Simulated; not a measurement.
Here is an unrelaxed guess for GaS3.

```xyz
8
Lattice="6.2318 0.0000 0.0000 -3.1159 5.3969 0.0000 0.0000 0.0000 5.7673" Properties=species:S:1:pos:R:3 pbc="T T T"
Ga    0.0000    0.0000    2.8837
Ga    0.0000    0.0000    0.0000
S     4.2743    0.0000    4.3255
S     2.1371    3.7017    1.4418
S     1.9575    0.0000    1.4418
S     0.9787    1.6952    4.3255
S    -2.1371    3.7017    4.3255
S    -0.9787    1.6952    1.4418
```

Level of theory: DFT PBE, scalar-relativistic, plane waves, PAW. Plane waves to 420 eV, a k mesh through Γ of 3×3×4 on the computed 8-atom cell and Gaussian smearing (0.10 eV); no spin polarisation.

Energies over the elements count from the elements' standard structures at the same level, with no fitted energy shifts.

Question: Estimate its pressure, forces and energy as it stands.

Answer: The pressure is -1.8 GPa (the mean over three directions, positive in compression), the largest force is 0.09 eV/Å, and the energy is +0.57 eV/atom against the elements. The shortest distance is 2.43 Å.

Question: How much does it gain on relaxing, and where does it end?

Answer: Relaxing gains about 0.43 eV/atom (the start's value is from the coarse mesh, so the gain is rough) in 16 ionic steps and ends at +0.14 eV/atom on the finer mesh. The symmetry stays P6_3/mcm (No. 193). The volume per atom shrinks by 26.4 %, from 24.2 to 17.8 Å³. The shortest distance goes from 2.43 Å (Ga–S) to 2.52 Å (Ga–S). The ratio c/a of the conventional cell changes by a factor of 1.42. Conventional cell: a = 5.007 Å, c = 6.575 Å. Ga is surrounded by 6 S at 2.52 Å; around S lie 2 Ga at 2.52 Å and 4 S at 2.71 Å.

The last run used a 12×12×6 mesh (in the run's order of axes) for its 8-atom cell and Gaussian smearing of 0.10 eV. The reference form of S is held partly by dispersion forces, which this level lacks. The relaxation can't lower the symmetry of the start. Symmetry constrained the relaxation, so the result can be a saddle point. Another cell of GaS3 relaxed alike, in P1, lies 0.40 eV/atom lower, so this cell isn't the stable form at this level.

Wall time of the runs with 8 atoms in the input, where recorded: PBE single point, 2.2 s; PBE cell relaxation (3 runs), 56 s to 8.1 min each. They ran on one thread of Intel Xeon 6975P-C (Granite Rapids). Launch command: `dft run input.yaml --threads 1 --pin off --max-ram 2560MiB --backend cpu --events-out ev --progress --plain --runs-dir out`. The times give a sense of scale, and aren't a controlled comparison. The hosts were shared, and the program was a development build.
